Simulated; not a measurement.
**Te2Os: the effect of functional**

Te2Os:

```
Os Te
1.0
     0.00000    3.35547    3.35547
     3.35547    0.00000    3.35547
     3.35547    3.35547    0.00000
Os Te
1 2
Direct
  0.00000 0.00000 0.00000
  0.25000 0.25000 0.25000
  0.75000 0.75000 0.75000
```

The cell comes from a database or a generator and needn't be the stable form of this composition.

Alike in all runs:

- Program: an electronic-structure code
- Task: band structure
- Potentials or basis: built-in PAW
- k mesh: 7 × 7 × 7
- Occupations: fermi-dirac, width 0.05 eV
- Spin: no spin polarisation

Q: One run gave: pressure -11.8 GPa. Which functional did it use?
A. PBEsol
B. PBE
C. r2SCAN
D. LDA
E. BLYP

A: A.

| functional | cutoff | pressure (GPa) |
| --- | --- | --- |
| LDA | 420 eV (not typed: the program's choice for these potentials) | -13.5 |
| PBE | 420 eV (not typed: the program's choice for these potentials) | -7.7 |
| PBEsol | 420 eV (not typed: the program's choice for these potentials) | -11.8 |
| RPBE | 420 eV (not typed: the program's choice for these potentials) | -5.9 |
| revPBE | 420 eV (not typed: the program's choice for these potentials) | -6.4 |
| BLYP | 420 eV (not typed: the program's choice for these potentials) | -1.0 |
| r2SCAN | 500 eV (not typed: the program's choice for these potentials) | -9.1 |

Caveats: the PAW data sets come from PBE, with cores solved anew for the run's functional, which leaves a small shift of forces and pressure (some runs).

Wall time of the runs with 3 atoms in the input: PBEsol band structure, 5 s; revPBE band structure, 5 s; LDA band structure, 5 s; RPBE band structure, 5.1 s; PBE band structure, 7.5 s; BLYP band structure, 7.7 s; r2SCAN band structure, 9.6 s. They ran on 2 threads of Arm Neoverse V1. Each time covers all that its run computed. The hosts were shared, and the program was a development build.
